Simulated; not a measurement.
Computed with an electronic-structure code, DFT PBE, scalar-relativistic, plane waves, PAW. All cells share a 420 eV cutoff and Γ-centred k meshes spaced at most about 0.3 Å⁻¹ (about 0.25 or finer for metals, 2π included). No spin polarisation.

Each guess is relaxed in cell and atoms at zero pressure, on a coarse mesh first where it starts far from rest and then on a converged one. The steps can't lower the symmetry of the start, but it can rise. Energies are static (0 K, no zero-point motion).

Two unrelaxed guesses for SiSe₄:

A.

```cif
data_structure
_symmetry_space_group_name_H-M 'Im-3m'
_symmetry_Int_Tables_number 229
_cell_length_a 6.3061
_cell_length_b 6.3061
_cell_length_c 6.3061
_cell_angle_alpha 90.000
_cell_angle_beta 90.000
_cell_angle_gamma 90.000
_cell_volume 250.77
loop_
_atom_site_label
_atom_site_type_symbol
_atom_site_symmetry_multiplicity
_atom_site_Wyckoff_symbol
_atom_site_fract_x
_atom_site_fract_y
_atom_site_fract_z
_atom_site_occupancy
Si1 Si 2 a 0.00000 0.00000 0.00000 1
Se1 Se 8 c 0.25000 0.25000 0.75000 1
```

B.

```cif
data_structure
_symmetry_space_group_name_H-M 'P4/mmm'
_symmetry_Int_Tables_number 123
_cell_length_a 6.2877
_cell_length_b 6.2877
_cell_length_c 3.8687
_cell_angle_alpha 90.000
_cell_angle_beta 90.000
_cell_angle_gamma 90.000
_cell_volume 152.95
loop_
_atom_site_label
_atom_site_type_symbol
_atom_site_symmetry_multiplicity
_atom_site_Wyckoff_symbol
_atom_site_fract_x
_atom_site_fract_y
_atom_site_fract_z
_atom_site_occupancy
Si1 Si 1 a 0.00000 0.00000 0.00000 1
Se1 Se 4 o 0.76554 0.50000 0.50000 1
```

**Question.** Do they relax into the same structure? If not, which is lower?

**Answer.** No. A ends lower, by 189 meV/atom. A: Im-3m at 25.1 Å³/atom → Im-3m at 23.0 Å³/atom; B: P4/mmm at 30.6 Å³/atom → P4/mmm at 24.4 Å³/atom. Counting Se atoms around Si (those within 1.25 times the shortest such distance or 1.15 times the sum of covalent radii, 1.27 where that leaves under three; the shortest distance is added where it exceeds 1.18 times the sum of covalent radii), the end of A has Si 8 and the end of B has Si 16 from 3.9 Å. The end of B holds Se–Se chains (shortest 2.58 Å); in the end of A the shortest Se–Se distance is 3.06 Å. End of A. Conventional cell: a = 6.129 Å. Around Si lie 8 Se at 2.65 Å; Se is surrounded by 2 Si at 2.65 Å and 6 Se at 3.06 Å. End of B. Conventional cell: a = 6.778 Å, c = 2.661 Å. Around Si lie 2 Si at 2.66 Å; Se is surrounded by 3 Se at 2.58–2.66 Å and 2 Se at 2.97 Å.

Ends held by symmetry can be saddle points. Neither end is the lowest form computed: that has space group I-43m (No. 217) and lies 207 meV/atom below the better end. Even the lowest of the cells shown lies +0.43 eV/atom against the elements. Some structure types and database cells were kept out of the candidates from the start, so a known form may be missing.
